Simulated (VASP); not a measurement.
**Input and output of a VASP PBE single-point calculation on AgBr (strained rocksalt)**

INCAR

```
LREAL = .FALSE.
GGA = PE
ISIF = 2
LCHARG = .TRUE.
LASPH = .TRUE.
PREC = Accurate
LWAVE = .FALSE.
ISMEAR = -1
NBANDS = 16
ENCUT = 520
IBRION = -1
EDIFF = 1E-7
NELM = 120
LELF = .TRUE.
NSW = 0
SIGMA = 0.02
```

KPOINTS

```
KPOINTS created by Atomic Simulation Environment
0
Gamma
8 8 8
0 0 0
```

KPOINTS_OPT

```
special points
7
Reciprocal
0.0000000000 0.0000000000 0.0000000000 1
0.5000000000 0.0000000000 0.5000000000 1
0.6250000000 0.2500000000 0.6250000000 1
0.3750000000 0.3750000000 0.7500000000 1
0.5000000000 0.5000000000 0.5000000000 1
0.5000000000 0.2500000000 0.7500000000 1
0.0000000000 0.0000000000 0.5000000000 1
```

POSCAR

```
Ag Br
 1.0000000000000000
     0.0000000000000000    2.8927333558999999    2.8927333558999999
     2.8493423555000001    0.0000000000000000    2.8927333558999999
     2.8493423555000001    2.8927333558999999    0.0000000000000000
 Ag  Br
   1   1
Cartesian
  0.0000000000000000  0.0000000000000000  0.0000000000000000
  2.8493423555000001  2.8927333558999999  2.8927333558999999
```

VASP ran with the recommended PBE PAW datasets (18 valence electrons in the cell).

Command

```
mpirun -np 1 vasp_std
```

OSZICAR

```
N       E                     dE             d eps       ncg     rms          rms(c)
DAV:   1     0.989247055707E+02    0.98925E+02   -0.83891E+03  1904   0.996E+02
DAV:   2    -0.159168086742E+01   -0.10052E+03   -0.93142E+02  2360   0.215E+02
DAV:   3    -0.508659776171E+01   -0.34949E+01   -0.34876E+01  2256   0.419E+01
DAV:   4    -0.510495171725E+01   -0.18354E-01   -0.18353E-01  2448   0.333E+00
DAV:   5    -0.510512987765E+01   -0.17816E-03   -0.17816E-03  2288   0.318E-01    0.587E+00
DAV:   6    -0.499175452263E+01    0.11338E+00   -0.17866E-01  2384   0.600E+00    0.385E+00
DAV:   7    -0.498751732394E+01    0.42372E-02   -0.60639E-02  2136   0.163E+00    0.156E+00
DAV:   8    -0.498756287322E+01   -0.45549E-04   -0.40415E-03  2304   0.638E-01    0.253E-01
DAV:   9    -0.498758787777E+01   -0.25005E-04   -0.50138E-04  2328   0.234E-01    0.327E-02
DAV:  10    -0.498760940288E+01   -0.21525E-04   -0.35007E-05  2432   0.779E-02    0.195E-02
DAV:  11    -0.498761609976E+01   -0.66969E-05   -0.13437E-05  2168   0.293E-02    0.631E-03
DAV:  12    -0.498761590348E+01    0.19627E-06   -0.11064E-06  2216   0.963E-03    0.203E-03
DAV:  13    -0.498761582535E+01    0.78135E-07   -0.17541E-07  2216   0.383E-03
   1 F= -.49876158E+01 E0= -.49876158E+01  d E =-.847987E-09
       N       E                     dE             ncg
DAV:   1     0.270005059606E+04   -0.29494E+04      232
DAV:   2     0.201446872694E+04   -0.68558E+03      280
DAV:   3     0.199129309070E+04   -0.23176E+02      272
DAV:   4     0.199116742173E+04   -0.12567E+00      288
DAV:   5     0.199116601403E+04   -0.14077E-02      280
DAV:   6     0.199116599006E+04   -0.23976E-04      288
DAV:   7     0.199116598957E+04   -0.48896E-06      280
DAV:   8     0.199116598956E+04   -0.89562E-08      240
```

From OUTCAR

```
k-points           NKPTS =     59   k-points in BZ     NKDIM =     59   number of bands    NBANDS=     16

   NELECT =      18.0000    total number of electrons

   dimension x,y,z NGX =    30 NGY =   30 NGZ =   30
   dimension x,y,z NGXF=    60 NGYF=   60 NGZF=   60

  energy-cutoff  :      520.00
  volume of cell :       47.69
      direct lattice vectors                 reciprocal lattice vectors
     0.000000000  2.892733356  2.892733356    -0.175479089  0.172846902  0.172846902
     2.849342356  0.000000000  2.892733356     0.175479089 -0.172846902  0.172846902
     2.849342356  2.892733356  0.000000000     0.175479089  0.172846902 -0.172846902

 k-points in reciprocal lattice and weights: KPOINTS created by Atomic Simulation Env
   0.00000000  0.00000000  0.00000000       0.002
   0.12500000  0.00000000  0.00000000       0.016
   0.25000000  0.00000000  0.00000000       0.016
   0.37500000  0.00000000  0.00000000       0.016
   0.50000000  0.00000000  0.00000000       0.008
   0.12500000  0.12500000  0.00000000       0.008
   0.25000000  0.12500000  0.00000000       0.031
   0.37500000  0.12500000  0.00000000       0.031
   ...

 E-fermi :   3.8942

 k-point     1 :       0.0000    0.0000    0.0000
  band No.  band energies     occupation
      1     -11.5105      2.00000
      2       0.7444      2.00000
      3       0.7444      2.00000
      4       0.7509      2.00000
      5       0.7605      2.00000
      6       0.7785      2.00000
      7       1.5761      2.00000
      8       1.6317      2.00000
      9       1.6317      2.00000
     10       4.1934      0.00000
     11      13.4193      0.00000
     12      13.4193      0.00000
     13      13.4672      0.00000
     14      14.6840      0.00000
     15      15.1571      0.00000
     16      15.1571      0.00000

 k-point     2 :       0.1250    0.0000    0.0000
  band No.  band energies     occupation
      1     -11.4512      2.00000
      2       0.3437      2.00000
      3       0.3755      2.00000
      4       0.4116      2.00000
      5       0.7899      2.00000
      6       0.8069      2.00000
      7       1.2671      2.00000
      8       2.0729      2.00000
      9       2.0777      2.00000
     10       5.0352      0.00000
     11      12.0968      0.00000
     12      12.9943      0.00000
     13      13.1301      0.00000
     14      14.3976      0.00000
     15      14.4671      0.00000
     16      14.8621      0.00000

 k-point     3 :       0.2500    0.0000    0.0000
  band No.  band energies     occupation
      1     -11.3018      2.00000
      2      -0.5848      2.00000
      3      -0.1655      2.00000
      4      -0.1268      2.00000
      5       0.8980      2.00000
      6       0.9065      2.00000
      7       1.2344      2.00000
      8       2.7435      2.00000
      9       2.7790      2.00000
     10       6.3885      0.00000
     11      10.6684      0.00000
     12      11.6636      0.00000
     13      11.8481      0.00000
     14      14.6389      0.00000
     15      14.8799      0.00000
     16      14.8889      0.00000

 k-point     4 :       0.3750    0.0000    0.0000
  band No.  band energies     occupation
      1     -11.1424      2.00000
      2      -1.3899      2.00000
      3      -0.5100      2.00000
      4      -0.4649      2.00000
      5       1.0101      2.00000
      6       1.0105      2.00000
      7       1.3384      2.00000
      8       3.2682      2.00000
      9       3.3428      2.00000
     10       7.1781      0.00000
     11      10.0546      0.00000
     12      10.6149      0.00000
     13      10.7787      0.00000
     14      15.0473      0.00000
     15      15.8889      0.00000
     16      15.9527      0.00000

 k-point     5 :       0.5000    0.0000    0.0000
  band No.  band energies     occupation
      1     -11.0730      2.00000
      2      -1.6870      2.00000
      3      -0.6291      2.00000
      4      -0.5823      2.00000
      5       1.0541      2.00000
      6       1.0584      2.00000
      7       1.3951      2.00000
      8       3.4724      2.00000
      9       3.5649      2.00000
     10       7.2762      0.00000
     11      10.0667      0.00000
     12      10.2258      0.00000
     13      10.3715      0.00000
     14      15.7489      0.00000
     15      16.6379      0.00000
     16      16.7600      0.00000

 k-point     6 :       0.1250    0.1250    0.0000
  band No.  band energies     occupation
      1     -11.4351      2.00000
      2      -0.0658      2.00000
      3       0.6261      2.00000
      4       0.6642      2.00000
      5       0.7057      2.00000
      6       0.7755      2.00000
      7       1.6553      2.00000
      8       1.7098      2.00000
      9       1.8375      2.00000
     10       5.3484      0.00000
     11      12.2107      0.00000
     12      12.3706      0.00000
     13      12.9913      0.00000
     14      13.0717      0.00000
     15      16.3084      0.00000
     16      16.3302      0.00000

 k-point     7 :       0.2500    0.1250    0.0000
  band No.  band energies     occupation
      1     -11.3217      2.00000
      2      -0.5985      2.00000
      3       0.1697      2.00000
      4       0.2283      2.00000
      5       0.7802      2.00000
      6       0.9101      2.00000
      7       1.3373      2.00000
      8       2.0612      2.00000
      9       2.5123      2.00000
     10       6.4637      0.00000
     11      10.5626      0.00000
     12      11.5096      0.00000
     13      12.5337      0.00000
     14      13.5516      0.00000
     15      16.0042      0.00000
     16      16.1653      0.00000

 k-point     8 :       0.3750    0.1250    0.0000
  band No.  band energies     occupation
      1     -11.1700      2.00000
      2      -1.1321      2.00000
      3      -0.3911      2.00000
      4      -0.2421      2.00000
      5       0.8992      2.00000
      6       1.0267      2.00000
      7       1.3235      2.00000
      8       2.6638      2.00000
      9       3.0070      2.00000
     10       7.4005      0.00000
     11       9.3536      0.00000
     12      11.1155      0.00000
     13      11.6243      0.00000
     14      14.3997      0.00000
     15      16.1880      0.00000
     16      16.6097      0.00000

 k-point     9 :       0.5000    0.1250    0.0000
  band No.  band energies     occupation
      1     -11.0699      2.00000
      2      -1.5025      2.00000
      3      -0.5865      2.00000
      4      -0.5188      2.00000
      5       1.0113      2.00000
      6       1.0673      2.00000
      7       1.3700      2.00000
      8       3.0440      2.00000
      9       3.2180      2.00000
     10       7.8191      0.00000
     11       8.8437      0.00000
     12      10.8474      0.00000
     13      11.2412      0.00000
     14      15.3595      0.00000
     15      16.8198      0.00000
     16      17.0960      0.00000

 k-point    10 :      -0.3750    0.1250   -0.0000
  band No.  band energies     occupation
      1     -11.0885      2.00000
      2      -1.4623      2.00000
      3      -0.5865      2.00000
      4      -0.4416      2.00000
      5       1.0183      2.00000
      6       1.0428      2.00000
      7       1.3714      2.00000
      8       2.7139      2.00000
      9       3.4953      2.00000
     10       7.8733      0.00000
     11       9.0534      0.00000
     12      10.6670      0.00000
     13      11.1064      0.00000
     14      15.5816      0.00000
     15      15.9201      0.00000
     16      17.1707      0.00000

 k-point    11 :      -0.2500    0.1250    0.0000
  band No.  band energies     occupation
      1     -11.2129      2.00000
      2      -1.0093      2.00000
      3      -0.4258      2.00000
      4      -0.0405      2.00000
      5       0.9180      2.00000
      6       0.9831      2.00000
      7       1.3531      2.00000
      8       2.1999      2.00000
      9       3.3350      2.00000
     10       7.2647      0.00000
     11       9.9588      0.00000
     12      11.0708      0.00000
     13      11.2199      0.00000
     14      14.4098      0.00000
     15      15.8244      0.00000
     16      16.5282      0.00000

 k-point    12 :      -0.1250    0.1250   -0.0000
  band No.  band energies     occupation
      1     -11.3622      2.00000
      2      -0.3141      2.00000
      3      -0.0831      2.00000
      4       0.3988      2.00000
      5       0.8301      2.00000
      6       0.8840      2.00000
      7       1.4255      2.00000
      8       1.7707      2.00000
      9       2.7809      2.00000
     10       6.0318      0.00000
     11      11.4929      0.00000
     12      11.5146      0.00000
     13      12.3945      0.00000
     14      13.7394      0.00000
     15      15.4612      0.00000
     16      15.7598      0.00000

 ...

  Total        0.6599243      0.5064323      0.5064323      0.0000000      0.0000000      0.0000000
  in kB       22.1724299     17.0153377     17.0153377      0.0000000      0.0000000      0.0000000
  external PRESSURE =      18.7343684 kB  Pullay stress =       0.0000000 kB

 POSITION                                       TOTAL-FORCE (eV/Angst)
 -----------------------------------------------------------------------------------
      0.00000      0.00000      0.00000         0.000000      0.000000      0.000000
      2.84934      2.89273      2.89273         0.000000      0.000000      0.000000
 -----------------------------------------------------------------------------------
    total drift:                               -0.000000      0.000000      0.000000

  FREE ENERGIE OF THE ION-ELECTRON SYSTEM (eV)
  ---------------------------------------------------
  free  energy   TOTEN  =        -4.9876158253 eV

  energy  without entropy=       -4.9876158245  energy(sigma->0) =       -4.98761582
```

The gap between bands v and c is 0.63 eV, the least direct gap is 2.56 eV and the pressure is 1.9 GPa.

Band v is the last that the valence electrons fill when counted band by band, and c is the next.

The run took about 19 s on one core of a shared host (Intel Xeon 6975P-C) and held 0.22 GiB at most.
